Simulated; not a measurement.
Crystal: AgAu.

```xyz
2
Lattice="3.0574 0.0000 0.0000 0.0000 3.0574 0.0000 0.0000 0.0000 4.2953" Properties=species:S:1:pos:R:3 pbc="T T T"
Ag    0.0000    0.0000    0.0000
Au    1.5287    1.5287    2.1476
```

The cell was built by a generator and needn't be a form met in nature.

| Property | Result |
| --- | --- |
| Program | unnamed code |
| Task | relaxation of cell and atoms |
| Functional | r2SCAN |
| Potentials or basis | all-electron LAPW, scalar-relativistic |
| Basis error allowed | 0.001 eV/atom |
| k mesh | 9 × 9 × 6 |
| Occupations | fermi-dirac, width 0.05 eV |
| Spin | no spin polarisation |

At the start: volume 20.08 Å³/atom.

Q: How do energy, volume and symmetry change on relaxing?

A: Over 6 steps the energy falls by 123.1 meV/atom and the volume is 17.38 Å³/atom (-13.5 %); space group P4/mmm (No. 123, to 0.05 Å).

The path:
```csv
step,energy change (eV),largest force (eV/Å),volume (Å³)
1,0.0000,0.0000,40.15
2,-0.2419,0.0000,34.74
3,-0.2452,0.0000,34.70
4,-0.2460,0.0000,34.77
5,-0.2462,0.0000,34.75
6,-0.2461,0.0000,34.75
```

Final structure:
```cif
data_structure
_symmetry_space_group_name_H-M 'P 1'
_symmetry_Int_Tables_number 1
_cell_length_a 2.8793
_cell_length_b 2.8793
_cell_length_c 4.1917
_cell_angle_alpha 90.000
_cell_angle_beta 90.000
_cell_angle_gamma 90.000
_cell_volume 34.75
loop_
_atom_site_label
_atom_site_type_symbol
_atom_site_fract_x
_atom_site_fract_y
_atom_site_fract_z
_atom_site_occupancy
Ag1 Ag 0.00000 0.00000 0.00000 1
Au1 Au 0.50000 0.50000 0.50000 1
```

The r2SCAN cell relaxation behind this (2 atoms in its input) took 1.9 min of wall time on one thread of Arm Neoverse V1, with a peak memory of 0.57 GiB. Command: `dft run input.yaml --threads 1 --pin off --max-ram 3072MiB --backend cpu --events-out ev --progress --plain --runs-dir out`. The host was shared, and the program was a development build.
